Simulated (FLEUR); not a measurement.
**TePt: single point with PBE+U**

The system is TePt.

```xyz
4
Lattice="3.9549 0.0000 0.0000 -1.9774 3.4250 0.0000 0.0000 0.0000 7.7195" Properties=species:S:1:pos:R:3 pbc="T T T"
Pt    0.0000    0.0000    0.0000
Te    1.9774    1.1417    1.9299
Pt    0.0000    0.0000    3.8598
Te    1.9774    1.1417    5.7896
```

Measurements of this composition are mostly on another form, of space group No. 166.

The cell isn't the ideal one: cell doubled along one axis.

- Program: FLEUR MaX-R8.1 (later development tree)
- Task: single point
- Functional: PBE
- Potentials or basis: all-electron
- Basis: FLAPW
- Kmax: 4.17 1/bohr
- k mesh: 6 × 6 × 2
- Occupations: gaussian, width 0.05 eV
- Spin: collinear spin, antiferromagnetic start
- Starting moments: [2.0, 0.0, -2.0, -0.0] μB
- Hubbard terms: Pt d U = 8 eV

The net moment is 0.00 μB per cell. The site moments are Pt +0.16, -0.16; Te +0.00 μB and the valence electrons inside the program's atomic spheres are Pt 16.94; Te 19.00 (radii Pt 2.66, Te 2.35 bohr).

Levels at points of the mesh, in eV from the Fermi level:
Spin up:
```csv
k point,band 37,band 38,band 39,band 40,band 41,band 42,band 43,band 44
"(0.00, 0.00, 0.00)",-2.25,-1.05,0.96,0.96,1.17,1.17,1.18,5.47
"(0.00, 0.00, 0.50)",-2.41,-2.41,1.10,1.10,1.18,1.18,3.57,3.59
"(0.00, 0.50, 0.00)",-2.29,-1.77,-1.12,-0.97,0.21,1.69,1.77,3.02
"(0.00, 0.50, 0.50)",-2.47,-2.38,-0.57,-0.31,0.21,0.46,2.65,2.72
```
Spin down:
```tsv
k point	band 36	band 37	band 38	band 39	band 40	band 41	band 42	band 43	band 44	band 45
(0.00, 0.00, 0.00)	-2.25	-2.25	-1.05	0.96	0.96	1.17	1.17	1.18	5.47	6.03
(0.00, 0.00, 0.50)	-2.79	-2.41	-2.41	1.10	1.10	1.18	1.18	3.57	3.59	7.67
(0.00, 0.50, 0.00)	-2.42	-2.29	-1.77	-1.12	-0.97	0.21	1.69	1.77	3.02	5.18
(0.00, 0.50, 0.50)	-2.59	-2.47	-2.38	-0.57	-0.31	0.21	0.46	2.65	2.72	4.97
```

Eigenvalues of the final occupation matrices:
| site | spin | trace | eigenvalues |
| --- | --- | --- | --- |
| atom type 1 | 1 | 4.24 | 0.81 0.81 0.86 0.86 0.89 |
| atom type 3 | 1 | 4.08 | 0.73 0.73 0.87 0.87 0.89 |
| atom type 1 | 2 | 4.08 | 0.73 0.73 0.87 0.87 0.89 |
| atom type 3 | 2 | 4.24 | 0.81 0.81 0.86 0.86 0.89 |

Core levels (eV from the Fermi level):
```
atom                                                                                                                                                                                                                                     levels
1 Pt  1s1/2 -78309.3, 2s1/2 -13740.9, 2p1/2 -13167.6, 2p3/2 -11438.3, 3s1/2 -3222.6, 3p1/2 -2965.8, 3p3/2 -2585.6, 4s1/2 -687.7, 3d3/2 -2158.8, 3d5/2 -2076.8, 4p1/2 -578.8, 4p3/2 -488.2, 4d3/2 -310.1, 4d5/2 -293.2, 4f5/2 -65.7, 4f7/2 -62.2
2 Te                                                                                            1s1/2 -31603.5, 2s1/2 -4841.5, 2p1/2 -4535.8, 2p3/2 -4261.3, 3s1/2 -960.2, 3p1/2 -834.6, 3p3/2 -783.4, 4s1/2 -160.0, 3d3/2 -561.8, 3d5/2 -551.1
3 Pt  1s1/2 -78309.3, 2s1/2 -13740.9, 2p1/2 -13167.6, 2p3/2 -11438.3, 3s1/2 -3222.6, 3p1/2 -2965.8, 3p3/2 -2585.6, 4s1/2 -687.7, 3d3/2 -2158.7, 3d5/2 -2076.8, 4p1/2 -578.7, 4p3/2 -488.2, 4d3/2 -310.1, 4d5/2 -293.2, 4f5/2 -65.7, 4f7/2 -62.2
4 Te                                                                                            1s1/2 -31603.5, 2s1/2 -4841.5, 2p1/2 -4535.8, 2p3/2 -4261.3, 3s1/2 -960.2, 3p1/2 -834.6, 3p3/2 -783.4, 4s1/2 -160.0, 3d3/2 -561.8, 3d5/2 -551.1
```

Wall time 11 min on 1 thread of Arm Neoverse V2, with other jobs on the host, peak memory 0.2 GiB.

Caveat: the k mesh is coarse (spacing up to 0.41 Å⁻¹), so the values aren't converged; with Gaussian smearing the program prints no entropy term, so the energy of a metal isn't a free energy; the U is typed as a test and isn't derived for this compound. The state reached can hang on the start; a lower one may exist.
